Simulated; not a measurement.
N started midway between two neighbours in chalcopyrite ZnSiAs2, 65 atoms, charge 0

All numbers below come from an electronic-structure code, DFT, PBEsol, PAW, plane waves.

Command:

```sh
dft run in.yaml --threads 8 --pin off --max-ram 118750MiB --runs-dir r --events-out ev --progress --plain --backend cuda --devices 0,
```

The input less its lattice and atoms (starting moments on atoms near the defect: 1 μB in all):

```yaml
crystal:
  symmetry: { detect: false }
kpoints:
  mp_grid: { grid: [1, 1, 1], shift: [0.25, 0.25, 0.25] }
hamiltonian:
  xc: pbesol
magnetization:
  spin_polarized: true
scf:
  occupations: { method: fermi_dirac, width: 0.01 }
relax:
  f_tol: 0.03
  max_steps: 80
  escape_saddle: false
  adjacent_minimum: "off"
output:
  forces: true
  eigenvalues: true
  populations: true
```

Start:

```
Zn Si As N
1.0
    11.17133   -0.00074   -0.00020
    -0.00074   11.17133   -0.00020
    -0.00019   -0.00019   10.91571
Zn Si As N
16 16 32 1
Direct
  0.00313 0.99980 0.00050
  0.99864 0.49879 0.99564
  0.50132 0.99862 0.99960
  0.50096 0.50032 0.99816
  0.00123 0.25102 0.24954
  0.99808 0.75050 0.24926
  0.49811 0.25110 0.24858
  0.49987 0.75489 0.25069
  0.24824 0.00051 0.74885
  0.24831 0.50093 0.74812
  0.74932 0.00200 0.74937
  0.75243 0.49870 0.74962
  0.25129 0.24982 0.49788
  0.25050 0.75132 0.49789
  0.75107 0.25092 0.49973
  0.74919 0.75076 0.50046
  0.99951 0.99760 0.50359
  0.00047 0.49830 0.50118
  0.50201 0.00123 0.50036
  0.47081 0.46758 0.46808
  0.25000 0.99973 0.24996
  0.24753 0.50072 0.25094
  0.74816 0.99764 0.24940
  0.75061 0.50184 0.25026
  0.24992 0.24709 0.00478
  0.25129 0.75226 0.99973
  0.75191 0.24959 0.99855
  0.75125 0.75252 0.00037
  0.00006 0.24746 0.74772
  0.99853 0.75184 0.75244
  0.49779 0.24623 0.74951
  0.49559 0.75170 0.74871
  0.12893 0.12455 0.12492
  0.13051 0.62891 0.12499
  0.63061 0.12723 0.12400
  0.63314 0.61958 0.12509
  0.11944 0.11970 0.62485
  0.12068 0.62300 0.62551
  0.62025 0.12454 0.62493
  0.64600 0.65230 0.65379
  0.36833 0.37409 0.12121
  0.36921 0.87482 0.12893
  0.87008 0.37547 0.12600
  0.86896 0.87296 0.12489
  0.37323 0.12076 0.37756
  0.37449 0.62230 0.37530
  0.87642 0.12123 0.37507
  0.87841 0.61443 0.37301
  0.12625 0.38038 0.37562
  0.12972 0.87775 0.37468
  0.62410 0.37882 0.37524
  0.62626 0.88381 0.37505
  0.12197 0.36812 0.87568
  0.12393 0.86806 0.87227
  0.62551 0.37078 0.87108
  0.62376 0.87265 0.87165
  0.38279 0.37416 0.62601
  0.38057 0.87648 0.62376
  0.88189 0.37579 0.62730
  0.87821 0.87340 0.62536
  0.37658 0.13352 0.87423
  0.37457 0.62686 0.87340
  0.87498 0.13271 0.87728
  0.87285 0.63098 0.87459
  0.56340 0.56017 0.56386
```

Steps:

```tsv
step	energy less the first (eV)	largest force component (eV/Å)
start	0.000	2.912
1	-1.537	1.883
2	-1.909	0.347
3	-1.999	0.650
4	-2.075	0.358
5	-2.137	0.223
6	-2.152	0.136
7	-2.154	0.099
8	-2.158	0.070
9	-2.159	0.011
```

A structure on the way, about -1.91 eV from the start:

```
Zn Si As N
1.0
    11.17133   -0.00074   -0.00020
    -0.00074   11.17133   -0.00020
    -0.00019   -0.00019   10.91571
Zn Si As N
16 16 32 1
Direct
  0.99898 0.99993 0.00019
  0.00085 0.49615 0.00085
  0.49610 0.00252 0.00536
  0.49849 0.49989 0.99850
  0.99746 0.24821 0.24920
  0.99701 0.74695 0.25402
  0.49335 0.24172 0.23930
  0.49879 0.74527 0.25152
  0.24929 0.00099 0.74810
  0.25243 0.50036 0.74629
  0.75047 0.00192 0.75247
  0.76067 0.49982 0.76231
  0.24566 0.24558 0.49577
  0.25308 0.74479 0.49931
  0.74655 0.24923 0.49781
  0.76153 0.76231 0.50000
  0.00354 0.00108 0.49865
  0.99908 0.49956 0.49898
  0.49952 0.99950 0.49936
  0.49247 0.47825 0.48101
  0.24830 0.99791 0.24856
  0.24522 0.49833 0.24447
  0.74898 0.00041 0.25009
  0.74571 0.49685 0.24922
  0.24872 0.24915 0.99605
  0.24950 0.74853 0.00056
  0.74877 0.25114 0.99817
  0.75190 0.75181 0.00387
  0.99805 0.25260 0.74735
  0.00407 0.75205 0.75071
  0.49833 0.24940 0.74598
  0.49964 0.76702 0.76460
  0.12957 0.12495 0.12378
  0.12613 0.62508 0.12394
  0.63172 0.12350 0.12200
  0.62953 0.62400 0.12361
  0.11797 0.12625 0.62461
  0.11902 0.62396 0.62394
  0.61932 0.12324 0.62442
  0.64748 0.66001 0.65979
  0.36585 0.37384 0.12050
  0.36896 0.87200 0.12667
  0.86796 0.37439 0.12445
  0.87116 0.87531 0.12842
  0.37283 0.11691 0.37267
  0.37101 0.61093 0.36888
  0.87435 0.11830 0.37567
  0.86935 0.61684 0.37685
  0.12252 0.37904 0.37252
  0.12629 0.87707 0.37550
  0.62068 0.36452 0.35940
  0.62367 0.87811 0.37473
  0.12502 0.37052 0.87134
  0.12702 0.87124 0.87612
  0.62251 0.36999 0.87184
  0.62866 0.87946 0.88716
  0.37448 0.36750 0.62018
  0.37916 0.87494 0.62410
  0.87602 0.37629 0.62254
  0.88652 0.88142 0.62891
  0.37517 0.12940 0.87344
  0.37534 0.63199 0.87378
  0.87593 0.13265 0.87490
  0.88192 0.63543 0.88127
  0.57747 0.56539 0.56004
```

End:

```
Zn Si As N
1.0
    11.17133   -0.00074   -0.00020
    -0.00074   11.17133   -0.00020
    -0.00019   -0.00019   10.91571
Zn Si As N
16 16 32 1
Direct
  0.99724 0.99909 0.00122
  0.99966 0.49635 0.00115
  0.49553 0.00072 0.00270
  0.49715 0.49917 0.00204
  0.99726 0.24714 0.25030
  0.99692 0.74682 0.25480
  0.49214 0.23855 0.24050
  0.49665 0.74457 0.25227
  0.25041 0.99802 0.74866
  0.24966 0.50005 0.75014
  0.74846 0.00002 0.75249
  0.76057 0.49481 0.76374
  0.25319 0.25532 0.50214
  0.24959 0.74516 0.49932
  0.74580 0.24811 0.49856
  0.76287 0.76415 0.49706
  0.00631 0.00396 0.49975
  0.99891 0.49910 0.49959
  0.49939 0.99760 0.50050
  0.49833 0.49011 0.47706
  0.24846 0.99943 0.25021
  0.24220 0.49633 0.24460
  0.74888 0.99921 0.25131
  0.74620 0.49662 0.25137
  0.24727 0.24791 0.99645
  0.24665 0.75042 0.00324
  0.75003 0.25030 0.99994
  0.74961 0.75070 0.00428
  0.99853 0.24977 0.74770
  0.00202 0.75238 0.75034
  0.49935 0.25066 0.74773
  0.49608 0.75375 0.76251
  0.12853 0.12402 0.12425
  0.12430 0.62542 0.12490
  0.63205 0.12147 0.12182
  0.62889 0.62316 0.12585
  0.12377 0.12882 0.62484
  0.11781 0.62332 0.62539
  0.61820 0.12266 0.62538
  0.64978 0.65448 0.65542
  0.36473 0.37166 0.12206
  0.36848 0.87359 0.12730
  0.86880 0.37432 0.12573
  0.86976 0.87406 0.12869
  0.37195 0.11744 0.37711
  0.36570 0.61265 0.36729
  0.87410 0.11803 0.37668
  0.87096 0.61670 0.37720
  0.12220 0.37723 0.37460
  0.12532 0.87846 0.37529
  0.62024 0.36352 0.36051
  0.62262 0.87747 0.37403
  0.12306 0.36910 0.87247
  0.12474 0.87115 0.87649
  0.62239 0.36921 0.87592
  0.62496 0.87280 0.88142
  0.38493 0.38113 0.62491
  0.37967 0.87031 0.62463
  0.87668 0.37381 0.62294
  0.88752 0.88369 0.62774
  0.37459 0.12965 0.87275
  0.37034 0.63010 0.88000
  0.87453 0.13050 0.87485
  0.87915 0.63486 0.88036
  0.60107 0.59260 0.51408
```

Self-consistency was reached.

Time: 27 s of wall time on one NVIDIA GB300 with 8 processor threads, on a host shared with other runs; peak host memory 2.3 GiB.

(1) How much energy did the relaxation gain, and which atom moved most?

The moment started at 1 μB and ended at 1.0 μB; no other spin state is shown. The one k point has no symmetry partners, which can distort the end along one axis.

## Answers

(1) 2.16 eV in 9 steps, from a start with small random displacements (neighbours that lie too close to an added atom are first pushed off); atom 65 (N) moved 0.78 Å, the median atom 0.07 Å (drift of the whole cell removed).
